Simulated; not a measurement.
The calculation used DFT PBE, scalar-relativistic, plane waves, PAW. All cells share a 420 eV cutoff and Γ-centred k meshes spaced at most about 0.3 Å⁻¹ (about 0.25 or finer for metals, 2π included). No spin polarisation.

All energies are static (0 K, no zero-point motion).

Two relaxed structures of HfC3:

1.

Space group I4/mmm (No. 139). a = 3.151 Å, b = 3.151 Å, c = 7.892 Å, α = 90.00°, β = 90.00°, γ = 90.00°
```csv
atom,site,symmetry,x,y,z
Hf,2a,4/mmm,0.0000,0.0000,0.0000
C,4d,-4m2,0.0000,0.5000,0.2500
C,2b,4/mmm,0.5000,0.5000,0.0000
```

2.

Space group Pm-3n (No. 223). a = 4.276 Å, b = 4.276 Å, c = 4.276 Å, α = 90.00°, β = 90.00°, γ = 90.00°
```json
{"atom": "Hf", "site": "2a", "symmetry": "m-3.", "x": "0.0000", "y": "0.0000", "z": "0.0000"}
{"atom": "C", "site": "6c", "symmetry": "-4m.2", "x": "0.0000", "y": "0.5000", "z": "0.2500"}
```

Problem. Which form is favoured at zero pressure, and by what margin per atom?

Solution. Cell 1 is lower, by 156 meV/atom. Cell 1 has the TiAl3 (D0_22) type, space group I4/mmm (No. 139), 9.8 Å³/atom and no gap on its mesh; cell 2 has the A15 type, space group Pm-3n (No. 223), 9.8 Å³/atom and no gap. Counting C atoms around Hf (those within 1.25 times the shortest such distance or 1.15 times the sum of covalent radii; a plus sign parts nearer from farther groups), cell 1 has Hf 4+8 and cell 2 has Hf 12. Even the lower one lies +1.78 eV/atom against the reference forms of the elements (uncorrected), so neither is stable at this level. In cell 1, Hf is surrounded by 4 C at 2.23 Å, 8 C at 2.52 Å and 4 Hf at 3.15 Å; C on a site of symmetry -4m2 has 4 C at 2.23 Å, 4 C at 2.52 Å and 4 Hf at 2.52 Å; around C on a site of symmetry 4/mmm lie 4 Hf at 2.23 Å and 8 C at 2.52 Å. In cell 2, Hf has 12 C at 2.39 Å; C has 2 C at 2.14 Å, 4 Hf at 2.39 Å and 8 C at 2.62 Å. Both come from invented guesses. The lowest form computed isn't among them: it has space group P6_3/mmc (No. 194), 11.1 Å³/atom and lies 0.99 eV/atom below the best shown.

Spin–orbit coupling, which can matter for Hf, is left out. Cells relaxed within their symmetry can be saddle points. Some candidate types were left out of the draw beforehand, so a known form may be missing.
